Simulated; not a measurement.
# ThGe2 (MoSi2 type): equation of state

One table from this session's results is given with a row withheld; the runs are named, their logs left out.

Program: an electronic-structure code. Level of theory: DFT PBEsol, scalar-relativistic, plane waves, PAW. These are calculated values, not measurements.

3 further runs of the same task are left out: 2 that didn't finish, 1 set aside as unsound or not needed.

### The starting structure

The structure is tetragonal, space group I4/mmm (No. 139). Conventional cell: a = 4.176 Å, b = 4.176 Å, c = 8.249 Å, α = 90.00°, β = 90.00°, γ = 90.00°. Th (site symmetry 4/mmm) has 10 Ge at 2.94 to 3.18 Å as nearest neighbours. Ge (site symmetry 4mm) is surrounded by 1 Ge at 2.37 Å.

As a file:

```cif
data_structure
_symmetry_space_group_name_H-M 'I4/mmm'
_symmetry_Int_Tables_number 139
_cell_length_a 4.1761
_cell_length_b 4.1761
_cell_length_c 8.2487
_cell_angle_alpha 90.000
_cell_angle_beta 90.000
_cell_angle_gamma 90.000
_cell_volume 143.86
loop_
_atom_site_label
_atom_site_type_symbol
_atom_site_symmetry_multiplicity
_atom_site_Wyckoff_symbol
_atom_site_fract_x
_atom_site_fract_y
_atom_site_fract_z
_atom_site_occupancy
Th1 Th 2 a 0.00000 0.00000 0.00000 1
Ge1 Ge 4 e 0.00000 0.00000 0.35646 1
```

This cell comes from an earlier session at PBEsol: 23.976 Å³/atom at -0.01 GPa, on a 10×10×10 mesh.

Volume factors to run: 0.980, 1.020, 0.960, 1.040.

The first run:

File input.yaml:

```yaml
crystal:
  lattice:
    - [-2.0740562929, 2.0740562929, 4.0966622254]
    - [2.0740562929, -2.0740562929, 4.0966622254]
    - [2.0740562929, 2.0740562929, -4.0966622254]
  atoms:
    - { symbol: Th, position: [0.0, 0.0, 0.0] }
    - { symbol: Ge, position: [0.3564581205, 0.3564581205, 0.0] }
    - { symbol: Ge, position: [0.6435418795, 0.6435418795, 0.0] }
basis:
  ecutwfc: 420
  ecutrho_ratio: 4
kpoints:
  mp_grid: { grid: [10, 10, 10] }
hamiltonian:
  xc: pbesol
scf:
  occupations: { method: gaussian, width: 0.05 }
output:
  forces: true
  stress: true
  eigenvalues: true
relax:
  f_tol: 0.01
  max_steps: 40
  cell: { stress_tol: 0.1, fix: [volume] }
```

Launch:

```sh
> dft run input.yaml --threads 4 --pin off --max-ram 4096MiB --backend cpu --events-out ev --progress --plain --runs-dir out
```

Steps of the session up to this table: At 0.980 of the relaxed volume; Volume × 1.020; Volume × 0.960; At 1.040 of the relaxed volume.

One table of the session follows, with a row left open; its other results are not shown here.

It belongs to the step «Energy and pressure against volume». 

```
volume (Å³/atom)  energy (meV/atom)  pressure (GPa)
          23.017              10.18            3.47
          23.497                  ?               ?
          23.976               0.00           -0.01
          24.456               2.32           -1.53
          24.935               8.98           -2.91
```

**Question.** Estimate the row for volume (Å³/atom) = 23.497.

Worked estimate for «energy (meV/atom)». A straight line through the neighbours (23.017, 10.18) and (23.976, 0.00) gives 10.18 + (0.00 − 10.18) × (23.497 − 23.017) / (23.976 − 23.017) = 5.08; a parabola fitted to 3 rows on both sides gives 2.62.

As computed: energy (meV/atom): 2.50; pressure (GPa): 1.67. In «energy (meV/atom)» the line misses by +2.58 and the parabola by +0.12.

Wall-clock times with 3 atoms in the input, where recorded: PBEsol single point, 12 s; PBEsol fixed-volume relaxation (4 runs), 14 to 15 s each. They ran on 4 threads (processor not recorded). This isn't a like-for-like benchmark. The program was a development build.
